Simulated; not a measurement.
An input:

```yaml
crystal:
  lattice:
    - [-1.6415270393, 1.6413902915, 1.237762495]
    - [1.6413902915, -1.6415270393, 1.237762495]
    - [2.7839052617, 2.7839052617, -1.2380129488]
  atoms:
    - { symbol: Mn, position: [4.93719e-05, 0.9999506281, 0.0], spin: 0.722 }
    - { symbol: Mn, position: [0.7499506281, 0.2500493719, 0.5], spin: -0.722 }
hamiltonian:
  xc: pbe
  pseudopotentials:
    kind: paw
    paw:
      Mn: "pseudopotentials/Mn.paw"
basis:
  ecutwfc: 420
  fft_grid_basis: typed
kpoints:
  mp_grid: { grid: [17, 17, 9], shift: [0, 0, 0] }
magnetization:
  spin_polarized: true
scf:
  occupations: { method: fermi_dirac, width: 0.05 }
  lower_state_search: "off"
output:
  stress: true
```

Output

```
Engine: dft, x86_64-unknown-linux-gnu
Pseudopotentials: kind: paw
Pseudopotential: Mn, paw, valence charge 15, recommended cutoff 420 eV (normal) 
Functional definition: PBE
  parameter kappa = 0.804
  parameter beta = 0.06672455060314922
  exchange = pbe_x(kappa = kappa, mu = beta*pi^2/3)
  correlation = pbe_c(beta = beta)
Crystal: 2 atoms, lattice volume = 22.624 Å³
Basis set: ecut = 420 eV, 439 PW (Γ)
Bands: 20, of which v1, the nominal top of the filled ones, is band 15 counted from 1 (14 counted from 0)
Symmetry: 2 space group operations
Space group: C2 (ITA 5), of the structure as read, at distance tolerance 2.8e-5 Å
Magnetic group: BNS 15.88 (UNI 95), of the structure as read, at distance tolerance 2.8e-5 Å
k-points: 693 of 2601 (time reversal used)
Non-local potential: Mn, projectors of the file, l = 0: 3, l = 1: 2, l = 2: 3, l = 3: 1
PAW form: soft (Blöchl's): semilocal exchange-correlation on the pseudo side does not see the compensation charge
PAW one-centre angular grid: Mn, 590 points (default); XC on 64 Gauss nodes
Initial density: superposition of atomic densities (chi_scale 0.1, normalization cell)
Starting moments: Σ|m| = 1.444 μB on 2 of 2 sites
Starting magnetic order: antiferromagnet; an inversion exchanges its spin sublattices: spin-degenerate at every k-point
Initial wavefunctions: pseudopotential atomic-orbital guess
Functional: x = pbe(κ = 0.804, μ = 0.2195149727645171), c = pbe(β = 0.06672455060314922)
SCF iter   1: F=—  HF=-7797.861819 eV  |F-HF|=—  |Δ(HF+E_count)|=         —  Δρ=6.01e-2 (↑6.01e-2 ↓6.01e-2)  dr2=2.10e0  dr2_m=4.15e-2  M=0.000 μB ∫|m|=1.148 μB  β_m=0.30  ethr=3.10e-3  ⟨swp⟩=3.3  Hψ=100589  notcnv=0
SCF iter   2: F=—  HF=-7797.408755 eV  |F-HF|=—  |Δ(HF+E_count)|=   4.53e-1  Δρ=2.53e-2 (↑2.53e-2 ↓2.53e-2)  dr2=3.80e-1  dr2_m=1.01e-2  M=-0.000 μB ∫|m|=1.208 μB  β_m=0.30  ethr=3.10e-3  ⟨swp⟩=3.6  Hψ=58106  notcnv=0
SCF iter   3: F=—  HF=-7797.312379 eV  |F-HF|=—  |Δ(HF+E_count)|=   9.64e-2  Δρ=8.71e-3 (↑8.71e-3 ↓8.71e-3)  dr2=1.85e-2  dr2_m=3.24e-3  M=0.000 μB ∫|m|=1.265 μB  β_m=1.00  ethr=1.27e-3  ⟨swp⟩=2.1  Hψ=43413  notcnv=0
SCF iter   4: F=—  HF=-7797.317583 eV  |F-HF|=—  |Δ(HF+E_count)|=   5.20e-3  Δρ=3.34e-3 (↑3.22e-3 ↓3.34e-3)  dr2=4.40e-4  dr2_m=1.92e-3  M=-0.000 μB ∫|m|=1.320 μB  β_m=1.00  ethr=6.15e-5  ⟨swp⟩=3.0  Hψ=65050  notcnv=0
SCF iter   5: F=—  HF=-7797.320144 eV  |F-HF|=—  |Δ(HF+E_count)|=   2.56e-3  Δρ=3.15e-3 (↑3.15e-3 ↓2.10e-3)  dr2=1.12e-3  dr2_m=1.12e-3  M=0.000 μB ∫|m|=1.361 μB  β_m=1.00  ethr=1.47e-6  ⟨swp⟩=2.0  Hψ=48876  notcnv=0
SCF iter   6: F=—  HF=-7797.322121 eV  |F-HF|=—  |Δ(HF+E_count)|=   1.98e-3  Δρ=4.50e-3 (↑1.14e-3 ↓4.50e-3)  dr2=7.50e-3  dr2_m=7.77e-4  M=-0.001 μB ∫|m|=1.394 μB  β_m=1.00  ethr=1.47e-6  ⟨swp⟩=2.3  Hψ=42557  notcnv=0
SCF iter   7: F=—  HF=-7797.323830 eV  |F-HF|=—  |Δ(HF+E_count)|=   1.71e-3  Δρ=1.86e-3 (↑1.86e-3 ↓1.85e-3)  dr2=1.48e-4  dr2_m=6.56e-4  M=-0.000 μB ∫|m|=1.424 μB  β_m=1.00  ethr=1.47e-6  ⟨swp⟩=2.2  Hψ=41990  notcnv=0
SCF iter   8: F=—  HF=-7797.325083 eV  |F-HF|=—  |Δ(HF+E_count)|=   1.25e-3  Δρ=1.73e-3 (↑1.73e-3 ↓1.62e-3)  dr2=7.28e-6  dr2_m=5.78e-4  M=-0.001 μB ∫|m|=1.453 μB  β_m=1.00  ethr=4.93e-7  ⟨swp⟩=2.0  Hψ=38128  notcnv=0
SCF iter   9: F=—  HF=-7797.326172 eV  |F-HF|=—  |Δ(HF+E_count)|=   1.09e-3  Δρ=1.73e-3 (↑1.73e-3 ↓1.72e-3)  dr2=4.93e-6  dr2_m=6.11e-4  M=-0.001 μB ∫|m|=1.483 μB  β_m=1.00  ethr=2.43e-8  ⟨swp⟩=2.4  Hψ=51205  notcnv=0
SCF iter  10: F=—  HF=-7797.327077 eV  |F-HF|=—  |Δ(HF+E_count)|=   9.05e-4  Δρ=1.69e-3 (↑1.69e-3 ↓1.69e-3)  dr2=4.15e-6  dr2_m=5.89e-4  M=-0.001 μB ∫|m|=1.512 μB  β_m=1.00  ethr=1.64e-8  ⟨swp⟩=2.5  Hψ=51312  notcnv=0
SCF iter  11: F=—  HF=-7797.327910 eV  |F-HF|=—  |Δ(HF+E_count)|=   8.34e-4  Δρ=1.72e-3 (↑1.72e-3 ↓1.72e-3)  dr2=1.72e-5  dr2_m=5.96e-4  M=-0.001 μB ∫|m|=1.542 μB  β_m=1.00  ethr=1.38e-8  ⟨swp⟩=2.7  Hψ=54178  notcnv=0
SCF iter  12: F=—  HF=-7797.328707 eV  |F-HF|=—  |Δ(HF+E_count)|=   7.97e-4  Δρ=1.78e-3 (↑1.77e-3 ↓1.78e-3)  dr2=7.87e-5  dr2_m=6.05e-4  M=-0.001 μB ∫|m|=1.571 μB  β_m=1.00  ethr=1.38e-8  ⟨swp⟩=2.7  Hψ=53191  notcnv=0
SCF iter  13: F=—  HF=-7797.329404 eV  |F-HF|=—  |Δ(HF+E_count)|=   6.97e-4  Δρ=1.74e-3 (↑1.74e-3 ↓1.74e-3)  dr2=7.59e-5  dr2_m=5.77e-4  M=-0.001 μB ∫|m|=1.600 μB  β_m=1.00  ethr=1.38e-8  ⟨swp⟩=2.7  Hψ=52607  notcnv=0
SCF iter  14: F=—  HF=-7797.330129 eV  |F-HF|=—  |Δ(HF+E_count)|=   7.25e-4  Δρ=1.90e-3 (↑1.89e-3 ↓1.90e-3)  dr2=2.22e-4  dr2_m=6.05e-4  M=-0.001 μB ∫|m|=1.629 μB  β_m=1.00  ethr=1.38e-8  ⟨swp⟩=2.7  Hψ=53366  notcnv=0
SCF iter  15: F=—  HF=-7797.330756 eV  |F-HF|=—  |Δ(HF+E_count)|=   6.27e-4  Δρ=1.85e-3 (↑1.84e-3 ↓1.85e-3)  dr2=2.28e-4  dr2_m=5.66e-4  M=-0.001 μB ∫|m|=1.658 μB  β_m=0.30  ethr=1.38e-8  ⟨swp⟩=2.7  Hψ=51121  notcnv=0
Mixer restart at iter 15: flushing history
spin-set hold released at iteration 15 (site moments' squared step at or under half its running peak, from the soft ceiling on): the magnetisation degrees of freedom join the quasi-Newton model from the next iteration; the mixer history was flushed
SCF iter  16: F=—  HF=-7797.331706 eV  |F-HF|=—  |Δ(HF+E_count)|=   9.51e-4  Δρ=2.37e-3 (↑2.37e-3 ↓2.28e-3)  dr2=3.45e-5  dr2_m=1.08e-3  M=-0.001 μB ∫|m|=1.677 μB  β_m=0.65  ethr=1.38e-8  ⟨swp⟩=3.0  Hψ=58640  notcnv=0
SCF iter  17: F=—  HF=-7797.333381 eV  |F-HF|=—  |Δ(HF+E_count)|=   1.67e-3  Δρ=4.82e-3 (↑2.33e-3 ↓4.82e-3)  dr2=1.93e-3  dr2_m=2.61e-3  M=-0.001 μB ∫|m|=1.731 μB  β_m=0.82  ethr=1.38e-8  ⟨swp⟩=3.0  Hψ=61791  notcnv=0
SCF iter  18: F=—  HF=-7797.338358 eV  |F-HF|=—  |Δ(HF+E_count)|=   4.98e-3  Δρ=1.38e-2 (↑1.38e-2 ↓5.76e-3)  dr2=1.11e-1  dr2_m=3.45e-3  M=0.003 μB ∫|m|=1.789 μB  β_m=0.30  ethr=1.38e-8  ⟨swp⟩=3.9  Hψ=77282  notcnv=0  recentre
Error: SIGTERM received: cancelled by the caller after 18 completed SCF iterations
```

The calculation hadn't finished when its time ran out.

Time and hardware: the PBE equation of state behind this (2 atoms in its input) was stopped at its time limit after 2.4 min of wall time on one thread of Intel Xeon Platinum 8259CL (Skylake/Cascade Lake). Command: `dft run input.yaml --threads 1 --pin off --max-ram 3584MiB --backend cpu --events-out ev --progress --plain --runs-dir out`. The host was shared, so the time is rough. The program was a development build.
